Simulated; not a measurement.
input.yaml

```yaml
crystal:
  lattice:
    - [0.0, 2.0421383046, 2.0421383046]
    - [2.0421383046, 0.0, 2.0421383046]
    - [2.0421383046, 2.0421383046, 0.0]
  atoms:
    - { symbol: Ge, position: [0.0, 0.0, 0.0] }
hamiltonian:
  xc: pbesol
  pseudopotentials:
    kind: paw
    paw:
      Ge: "pseudopotentials/Ge.paw"
basis:
  ecutwfc: 420
  fft_grid_basis: typed
kpoints:
  mp_grid: { grid: [15, 15, 15], shift: [0, 0, 0] }
magnetization:
  spin_polarized: false
scf:
  occupations: { method: fermi_dirac, width: 0.1 }
  lower_state_search: "off"
output:
  stress: true
```

and its output:

```
Warning: the record states the generating functional pbe (its physics header spells it `PBE`), which answers neither for hamiltonian.xc's functional nor for the pbesol family's — results may be inconsistent (PPs are generated against a specific XC)
Engine: dft, aarch64-unknown-linux-gnu
Pseudopotentials: kind: paw
Pseudopotential: Ge, paw, valence charge 14, recommended cutoff 420 eV (normal) 
Functional definition: PBEsol
  exchange = pbesol_x
  correlation = pbesol_c
Crystal: 1 atoms, lattice volume = 17.033 Å³
Basis set: ecut = 420 eV, 331 PW (Γ)
Bands: 11, of which v1, the nominal top of the filled ones, is band 7 counted from 1 (6 counted from 0)
Symmetry: 48 space group operations
Space group: Fm-3m (ITA 225), of the structure as read, at distance tolerance 2.6e-5 Å
k-points: 120 of 3375
Non-local potential: Ge, projectors of the file, l = 0: 2, l = 1: 2, l = 2: 3, l = 3: 1
PAW form: soft (Blöchl's): semilocal exchange-correlation on the pseudo side does not see the compensation charge
PAW frozen core: Ge, regenerated for the run's functional, and the local potential with it (the file was generated under x = pbe(κ = 0.804, μ = 0.2195149727645171), c = pbe(β = 0.06672455060314922))
PAW one-centre angular grid: Ge, 590 points (default); XC on 64 Gauss nodes
Initial density: superposition of atomic densities (neutral atoms: chi_scale 0, normalization atom), corrected by the library's trained network
Initial wavefunctions: pseudopotential atomic-orbital guess
Functional: x = pbesol(κ = 0.804, μ = 0.12345679012345678), c = pbesol(β = 0.046)
SCF iter   1: F=—  HF=-4253.192683 eV  |F-HF|=—  |Δ(HF+E_count)|=         —  Δρ=1.86e-3  dr2=1.64e-4  ethr=1.77e-3  ⟨swp⟩=5.0  Hψ=7223  notcnv=0
SCF iter   2: F=—  HF=-4253.192429 eV  |F-HF|=—  |Δ(HF+E_count)|=   2.54e-4  Δρ=8.19e-4  dr2=2.89e-5  ethr=1.17e-6  ⟨swp⟩=2.2  Hψ=3083  notcnv=0
SCF iter   3: F=—  HF=-4253.192437 eV  |F-HF|=—  |Δ(HF+E_count)|=   7.34e-6  Δρ=1.07e-4  dr2=9.17e-7  ethr=2.07e-7  ⟨swp⟩=2.0  Hψ=1905  notcnv=0
SCF iter   4: F=—  HF=-4253.192438 eV  |F-HF|=—  |Δ(HF+E_count)|=   1.32e-6  Δρ=1.48e-4  dr2=1.66e-6  ethr=6.55e-9  ⟨swp⟩=2.0  Hψ=2147  notcnv=0
SCF iter   5: F=—  HF=-4253.192436 eV  |F-HF|=—  |Δ(HF+E_count)|=   1.87e-6  Δρ=4.07e-5  dr2=1.27e-7  ethr=6.55e-9  ⟨swp⟩=2.0  Hψ=2133  notcnv=0
SCF iter   6: F=-4253.192436 eV  HF=-4253.192436 eV  |F-HF|=3.64e-9  |Δ(HF+E_count)|=   1.65e-7  Δρ=4.14e-6  dr2=1.28e-9  ethr=7.14e-10  ⟨swp⟩=4.0  Hψ=4145  notcnv=0
SCF 1 converged in 6 iterations: F = -4253.192436 eV  dr2 = 1.28e-9
SCF converged after 6 iterations
Free energy (F): -4253.192436 eV
Harris-Foulkes:  -4253.192436 eV  (|F-HF|=3.64e-9)
Internal energy: -4253.176926 eV  (E = F + TS)
E sigma→0 (E₀):  -4253.184681 eV
Entropy (-TS):   -0.015510 eV (-15.510 meV/atom)
Fermi energy:    12.719890 eV
--- Per-component energies (eV) ---
  E_band       = -93.246238
  E_kinetic    = 111.943782
  E_local      = -2045.131498  (includes V_loc(G=0)·N_el)
  E_nonlocal   = 416.952336
  E_hartree    = 897.627815
  E_xc         = -75.965815
  E_vxc        = -65.891166  (∫ρ·V_xc dr)
  E_paw        = -1975.398331  (= ΣΔE_a)
  E_vpaw       = -306.377668  (= ΣTr[D̂ρ^β])
  E_aug_tail   = 0.000229  (compensation charges beyond the density's cutoff)
  E_ewald      = -1584.123380
  E_core_change = 0.917936  (= ΣΔE_core)
  E_smearing   = -0.015510  (= −TS)
  E_closure    = 0.000000  (closes the sum)
  Σ components = -4253.192436   (vs F -4253.192436, Δ=0.00e0)
--- Stress (GPa, compression-positive) ---
        7.702405       0.000000       0.000000
        0.000000       7.702405       0.000000
        0.000000       0.000000       7.702405
  P = ⅓ Tr σ = 7.7024 GPa (77.024 kbar)
```

Time and hardware: the PBEsol equation of state behind this took 0.75 s on 2 threads of Arm Neoverse V2. The host was shared, and the program was a development build.
